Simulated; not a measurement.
# YbSi2 (AlB2 type): zero-pressure volume and bulk modulus with r²SCAN + rVV10

One table from this session's results is given with a row withheld; the runs are named, their logs left out.

Method: DFT r²SCAN + rVV10, scalar-relativistic, plane waves, PAW.

2 further runs of the same task are left out: 1 that didn't finish, 1 set aside as unsound or not needed.

### Starting point

It takes space group P6/mmm (No. 191, hexagonal). The conventional cell has a = 3.946 Å, b = 3.946 Å, c = 3.719 Å, α = 90.00°, β = 90.00°, γ = 120.00°. Yb (site symmetry 6/mmm) has 12 Si at 2.94 Å as nearest neighbours. Si (site symmetry -6m2) is surrounded by 3 Si at 2.28 Å and 6 Yb at 2.94 Å.

Coordinates:

```xyz
3
Lattice="3.9459 0.0000 0.0000 -1.9729 3.4172 0.0000 0.0000 0.0000 3.7193" Properties=species:S:1:pos:R:3 pbc="T T T"
Yb    0.0000    0.0000    0.0000
Si    0.0000    2.2782    1.8596
Si    1.9729    1.1391    1.8596
```

An earlier run on this cell at PBE gave 9.00 GPa at 16.717 Å³/atom (8×8×6 mesh), no gap. The cell is compressed at this level.

The first run:

input.yaml reads:

```yaml
crystal:
  lattice:
    - [3.9458968748, 1.0e-10, 0.0]
    - [-1.9729484375, 3.4172469342, 0.0]
    - [0.0, 0.0, 3.7192682588]
  atoms:
    - { symbol: Yb, position: [0.0, 0.0, 0.0] }
    - { symbol: Si, position: [0.3333333333, 0.6666666667, 0.5] }
    - { symbol: Si, position: [0.6666666667, 0.3333333333, 0.5] }
basis:
  ecutwfc: 500
  ecutrho_ratio: 4
kpoints:
  mp_grid: { grid: [8, 8, 6] }
hamiltonian:
  xc: r2scan
  dispersion: rvv10
scf:
  occupations: { method: gaussian, width: 0.05 }
output:
  forces: true
  stress: true
  eigenvalues: true
relax:
  f_tol: 0.02
  max_steps: 40
  cell: { stress_tol: 0.2, fix: [volume] }
```

Command:

```console
dft run input.yaml --threads 4 --pin off --max-ram 6144MiB --backend cpu --events-out ev --progress --plain --runs-dir out
```

Among the steps run: At the given cell; Stepping to 17.524 Å³/atom; Stepping to 18.001 Å³/atom; Volume × 0.98 of the new zero; Volume × 1.02 of the new zero; Volume × 0.96 of the new zero; Volume × 1.04 of the new zero.

One of the session's tables, all rows but one given; the rest of the session is left out.

It belongs to the step «Energy and pressure against volume». 

| volume (Å³/atom) | energy (meV/atom) | pressure (GPa) |
| --- | --- | --- |
| 17.281 | 7.93 | 3.72 |
| 17.641 | 1.89 | 1.78 |
| 18.001 | 0.00 | 0.09 |
| 18.361 | ? | ? |
| 18.721 | 5.86 | -2.63 |

**Question.** Estimate the row for volume (Å³/atom) = 18.361.

Worked estimate for «energy (meV/atom)». A straight line through the neighbours (18.001, 0.00) and (18.721, 5.86) gives 0.00 + (5.86 − 0.00) × (18.361 − 18.001) / (18.721 − 18.001) = 2.93; a parabola fitted to 3 rows on both sides gives 1.32.

As computed: energy (meV/atom): 1.47; pressure (GPa): -1.33. In «energy (meV/atom)» the line misses by +1.46 and the parabola by -0.15.

Time and hardware: 8 of the runs behind this (inputs of 3 atoms) took 6.2 to 11 s of wall time each (median 10 s), on 4 threads of Arm Neoverse V1. For example: PBE fixed-volume relaxation, 6.2 s. The hosts were shared with other jobs. The program was a development build.
